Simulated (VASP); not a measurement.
CeO:

```
CELL_PARAMETERS angstrom
2.88810 0.00000 0.00000
0.00000 2.88810 0.00000
0.00000 0.00000 2.88810
ATOMIC_POSITIONS crystal
Ce 0.00000 0.00000 0.00000
O 0.50000 0.50000 0.50000
```

The cell comes from a database or a generator and needn't be the stable form of this composition.

Program: VASP 6.6.1. Alike in all runs: task single point; cell as given; k mesh 7 × 7 × 7; cutoff (eV) 520; smearing gaussian 0.05 eV.

Order these runs on this cell by their pressure, lowest first.
A. level LDA+U; potentials or basis VASP PAW LDA potentials, release 64 (Ce, O); spin collinear, zero start; U Ce f U = 3 eV
B. level PBEsol+U; potentials or basis VASP PAW PBE potentials, release 64 (Ce, O); spin collinear, random start; U Ce f U = 5 eV
C. level LDA+U; potentials or basis VASP PAW LDA potentials, release 64 (Ce, O); spin collinear, zero start; U Ce f U = 2 eV
D. level PBEsol+U; potentials or basis VASP PAW PBE potentials, release 64 (Ce, O); spin collinear, zero start; U Ce f U = 2 eV

C (30.4 GPa), A (32.9 GPa), D (34.9 GPa), B (45.3 GPa).

Caveats: the magnetic or orbital state may not be the lowest; the pressure on the cell as given is tens of GPa; the PAW data sets were made with another functional, which shifts forces and pressure a little (some runs).

Not every run made on this cell is shown here.

Wall times with 2 atoms in the input: PBEsol+U single point (2 runs), 19 to 22 s each on one MPI rank of Intel Xeon Platinum 8488C (Sapphire Rapids); LDA+U single point (2 runs), 14 to 30 s each on one MPI rank of AMD EPYC 9R45 (Zen 5). Launch command: `mpirun -np 1 vasp_std > vasp.out`. The times give a sense of scale, and aren't a controlled comparison. The hosts were shared with other jobs, which can slow a run.
